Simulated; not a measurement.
Level of theory: DFT PBE, scalar-relativistic, plane waves, PAW. All cells share a 420 eV cutoff and Γ-centred k meshes spaced at most about 0.3 Å⁻¹ (about 0.25 or finer for metals, 2π included). No spin polarisation.

Formation energies are uncorrected and refer to the elements' standard structures at the same level.

These are static total energies at zero pressure. Only the structures computed here compete, so a lower one can exist. Kohn–Sham gaps at this level usually fall short of measured ones. The reference form of As is held partly by dispersion forces, which this level lacks.

A search for Ga2BAs3 gave 9 distinct relaxed structures. Coordination counts As atoms around B and Ga (those within 1.25 times the shortest such distance or 1.15 times the sum of covalent radii; the shortest distance is added where it is long for a bond). Cells relaxed within their symmetry can be saddle points.

Task: What is the best candidate for Ga2BAs3?

Result: The one with Ga and B ordered on zinc blende sites, space group I-4m2 (No. 119), reached from: Ga and B ordered on zinc blende sites. It has a = 3.807 Å, c = 16.666 Å, 20.1 Å³/atom, a gap of 0.46 eV on the mesh. Ga has 4 As at 2.43–2.44 Å; B is surrounded by 4 As at 2.21 Å; around As on a site of symmetry 2mm lie 2 B at 2.21 Å and 2 Ga at 2.44 Å; As on a site of symmetry -4m2 is surrounded by 4 Ga at 2.43 Å. Its energy over the elements is −0.078 eV/atom. A negative formation energy is needed for stability but isn't enough: competing phases decide. An observed structure of this formula, if there is one, may be missing.

```
Ga B As
1.0
    -1.90363    1.90363    8.33291
     1.90363   -1.90363    8.33291
     1.90363    1.90363   -8.33291
Ga B As
2 1 3
Direct
  0.84037 0.84037 0.00000
  0.15963 0.15963 0.00000
  0.50000 0.50000 0.00000
  0.56793 0.06793 0.50000
  0.25000 0.75000 0.50000
  0.93207 0.43207 0.50000
```

Task: How much higher is the P6/mmm structure with 17.2 Å³/atom and coordination Ga 2, B 2 from 2.6 Å (reached from: random cell)?

Result: 0.65 eV/atom. It has no gap on its mesh.

Task: How much higher is the P6/mmm structure with 20.6 Å³/atom and coordination Ga 6 from 3.0 Å, B 12 from 3.7 Å (reached from: CeZn2Ni3 type (P6/mmm))?

Result: 1.01 eV/atom. It has no gap on its mesh.
